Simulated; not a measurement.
GeBi₃: from a trial structure to a relaxed crystal

Theory: DFT PBE, scalar-relativistic, plane waves, PAW. Cutoff 420 eV, Γ-centred k mesh, Gaussian smearing, no spin polarisation in the final step.

The start puts GeBi₃ on the Na3As structure type (P6_3/mmc, No. 194), with Ge in place of As, Bi in place of Na, at a guessed volume.

```
CELL_PARAMETERS angstrom
5.48036 0.00000 0.00000
-2.74018 4.74613 0.00000
0.00000 0.00000 9.57432
ATOMIC_POSITIONS crystal
Ge 0.33333 0.66667 0.25000
Ge 0.66667 0.33333 0.75000
Bi 0.00000 0.00000 0.25000
Bi 0.00000 0.00000 0.75000
Bi 0.33333 0.66667 0.58330
Bi 0.66667 0.33333 0.08330
Bi 0.33333 0.66667 0.91670
Bi 0.66667 0.33333 0.41670
```

Cell and atoms relax at zero pressure; the relaxation can't lower the symmetry of the start.

Energies over the elements count from the elements' standard structures at the same level, with no empirical corrections.

Task: What does it relax into?

Result: It keeps P6_3/mmc (No. 194). The result has the Na3As structure. Conventional cell: a = 5.318 Å, c = 9.786 Å. Around Ge lie 5 Bi at 3.07–3.15 Å and 6 Bi at 3.53 Å; Bi on Wyckoff site b (2 atoms of the primitive cell) has 3 Ge at 3.07 Å and 6 Bi at 3.53 Å; Bi on Wyckoff site f (4 atoms of the primitive cell) is coordinated by 1 Ge at 3.15 Å, 7 Bi at 3.38–3.53 Å and 3 Ge at 3.53 Å.

```cif
data_structure
_symmetry_space_group_name_H-M 'P6_3/mmc'
_symmetry_Int_Tables_number 194
_cell_length_a 5.3177
_cell_length_b 5.3177
_cell_length_c 9.7860
_cell_angle_alpha 90.000
_cell_angle_beta 90.000
_cell_angle_gamma 120.000
_cell_volume 239.65
loop_
_atom_site_label
_atom_site_type_symbol
_atom_site_symmetry_multiplicity
_atom_site_Wyckoff_symbol
_atom_site_fract_x
_atom_site_fract_y
_atom_site_fract_z
_atom_site_occupancy
Ge1 Ge 2 c 0.33333 0.66667 0.25000 1
Bi1 Bi 2 b 0.00000 0.00000 0.25000 1
Bi2 Bi 4 f 0.33333 0.66667 0.57233 1
```

Task: What are its volume, energy, density and gap?

Result: The volume per atom is 29.96 Å³ and the density is 9.69 g/cm³. The energy over the elements is 0.24 eV/atom and the gap on the 12×12×4 mesh is 0 eV (a metal).

The final run used a 12×12×4 mesh on its 8-atom cell and 0.10 eV smearing. For metals, differences of a few meV/atom aren't resolved. Spin–orbit coupling is left out. Symmetry constrained the relaxation, so the result can be a saddle point. The steps took about 6 core-minutes in all.

Hardware used for the timed run behind this: one thread of Intel Xeon Platinum 8375C (Ice Lake). The host was shared, and the program was a development build.
